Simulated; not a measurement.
LaSi2Ru2: Ti on a Ru site

All numbers are calculated (PBE, no spin polarisation, no spin-orbit coupling; PAW set soft_2, 420 eV, k-mesh 3×3×3), not measured.

The relaxed host crystal (no gap at this level of theory):

```
La Ru Si
1.0
    -2.11964    2.11964    4.99785
     2.11964   -2.11964    4.99785
     2.11964    2.11964   -4.99785
La Ru Si
1 2 2
Direct
  0.00000 0.00000 0.00000
  0.75000 0.25000 0.50000
  0.25000 0.75000 0.50000
  0.36098 0.36098 0.00000
  0.63902 0.63902 0.00000
```

Supercell of 25 atoms, rows of the matrix [[2,1,2],[-1,1,1],[0,-2,-1]] times the cell vectors; Ti on a Ru site at (0.750, 0.250, 0.500) in fractions of the cell above. Atoms are relaxed at the host's cell, from a start shaken by 0.03 Å near the defect.

Distances from the Ti atom (Å), by shell of the perfect crystal:

```
shell  perfect crystal  relaxed, charge 0
 4 Si             2.39               2.52
 4 Ru             3.00               2.94
 4 La             3.28               3.30
```

```json
{"charge": "0", "gap of the cell on the mesh (eV)": "0.00"}
```

Formation energy of the neutral defect: 1.29 eV, taking atoms from and to the elements' standard states (no corrections for gases), so it belongs to those chemical potentials alone.

Caveats: small supercell, so energies and levels can be off by tenths of an eV; one random start near the defect, so other minima are possible.

Wall times, where recorded: PBE single point (25 atoms), 7.9 s; PBE cell relaxation (2 runs, 5 atoms), 12 s each; PBE relaxation (25 atoms), 2.5 min. They ran on 8 threads of Arm Neoverse V1. The times give a sense of scale, and aren't a controlled comparison. The machines were shared with other jobs. The program was a development build.
